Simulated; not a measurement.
These are results of DFT PBE, scalar-relativistic, plane waves, PAW, not measurements. The screen uses 420 eV, coarse Γ-centred meshes (up to 0.6 Å⁻¹ on the start cell), Gaussian smearing of 0.2 eV, tolerances of 0.08 eV/Å and 0.8 GPa and 16 steps at most, with the symmetry of each start kept. No spin polarisation. Energies are free energies per atom, good to about 0.1 eV/atom between metallic cells, end volumes are rough, and groups of ends are read at 0.1 Å.

Two unrelaxed guesses for Zr2BeMo3:

A.

```
CELL_PARAMETERS angstrom
3.35821 0.00000 0.00000
0.00000 3.35821 0.00000
0.00000 0.00000 7.30886
ATOMIC_POSITIONS crystal
Zr 0.50000 0.50000 0.26656
Zr 0.00000 0.00000 0.73394
Be 0.50000 0.50000 0.62362
Mo 0.50000 0.00000 0.99831
Mo 0.00000 0.50000 0.99831
Mo 0.00000 0.00000 0.37926
```

B.

```
CELL_PARAMETERS angstrom
3.45987 0.00000 0.00000
-1.72993 2.99633 0.00000
0.00000 0.00000 8.55717
ATOMIC_POSITIONS crystal
Zr 0.33333 0.66667 0.67902
Zr 0.66667 0.33333 0.32098
Be 0.00000 0.00000 0.00000
Mo 0.33333 0.66667 0.14299
Mo 0.66667 0.33333 0.85701
Mo 0.00000 0.00000 0.50000
```

Question: Compare their energies before and after the relaxation.

Answer: As given, B is lower by 0.46 eV/atom. Relaxed, A is lower by 0.22 eV/atom, so the order turns round. A goes from P4mm at 13.7 Å³/atom to P4mm at 17.5 Å³/atom and gains 1.53 eV/atom. B goes from P-3m1 at 14.8 Å³/atom to P-3m1 at 16.9 Å³/atom and gains 0.86 eV/atom. The closest pair in A goes from Mo–Mo at 2.37 Å to Be–Mo at 2.55 Å. The closest pair in B goes from Be–Mo at 2.34 Å to Be–Mo at 2.29 Å. At the end: counting all near atoms (those within 1.25 times the shortest distance at each site; a plus sign parts nearer from farther groups; a slash parts the counts of unlike sites), A has Zr 5/4+5, Be 9, Mo 8+1/10 and B has Zr 6+6, Be 6, Mo 3/6+6.

Timing: of two of the runs behind this (PBE cell relaxation; inputs of 6 atoms), the shorter needed 33 s of wall time and the longer 56 s, on one thread of Arm Neoverse V1. Launch command: `dft run input.yaml --threads 1 --pin off --max-ram 2560MiB --backend cpu --events-out ev --progress --plain --runs-dir out`. The hosts were shared with other jobs. The program was a development build.
